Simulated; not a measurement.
## Ga2S3 — ³³S NMR of the central transition

Cell: a COD entry, ions relaxed with PBE at fixed cell.

Space group Cc (No. 9); a = 11.1070, b = 6.3950, c = 7.0210 Å, β = 121.17°.

```
site  Wyckoff  site symmetry       x       y       z
 Ga1       4a              1  0.5415  0.9028  0.1242
 Ga3       4a              1  0.2001  0.9322  0.1158
  S5       4a              1  0.4923  0.5843  0.9804
  S7       4a              1  0.3385  0.9012  0.5026
  S9       4a              1  0.6770  0.0818  0.0098
```

One atom of each set is listed; the run and its k-mesh use a cell of 10 atoms with edges of 6.41, 6.41, 7.02 Å.

Computed with an electronic-structure code: DFT, r2SCAN, plane waves and PAW, scalar-relativistic, 500 eV cutoff, Γ-centred 8×8×7 k-points, Fermi–Dirac smearing 0.02 eV.

³³S has I = 3/2 and Q = -69.40 mb (Pyykkö 2018); at 35.2 T its Larmor frequency is ν₀ = 115.2 MHz. Only the quadrupole interaction is simulated: positions count from each site's isotropic chemical shift, and shift anisotropy, dipolar and J coupling are left out.

**Question.** What does the ³³S spectrum (static powder) show for each site?

**Answer.** 

| site | first shell | C_Q (MHz) | η | P_Q (MHz) | δ_QIS (ppm) | breadth (kHz) |
| --- | --- | --- | --- | --- | --- | --- |
| S5 | 2 Ga at 2.21 Å, angle 105° | 25.4 | 0.50 | 26.4 | -1316 | 1057 |
| S7 | 3 Ga at 2.32–2.34 Å | 15.6 | 0.10 | 15.6 | -460 | 301 |
| S9 | 3 Ga at 2.32–2.34 Å | 15.9 | 0.04 | 15.9 | -474 | 295 |

δ_QIS = −(ν_Q²/30ν₀²)[I(I+1) − 3/4](1 + η²/3) × 10⁶ ppm with ν_Q = 3|C_Q|/[2I(2I−1)]; it falls as 1/B₀² in ppm, and the breadth as 1/B₀ in kHz.

At S7 and S9 V_zz stands upright on the plane through its three neighbours (within 2°) in each case. At S5 V_zz stands upright on the plane of its two bonds (within 1°).

The largest force is 0.3 eV/Å, so the atoms aren't at the calculated equilibrium and relaxing them would move these values.

The run behind this (10 atoms in its input) took 63 s of wall time on 4 threads of Intel Xeon Platinum 8488C (Sapphire Rapids), with a peak memory of 2 GiB. Command: `dft run input.yaml --threads 4 --pin off --max-ram 8192MiB --backend cpu --events-out ev --progress --plain --runs-dir out`. The host was shared, so the time is rough. The program was a development build.
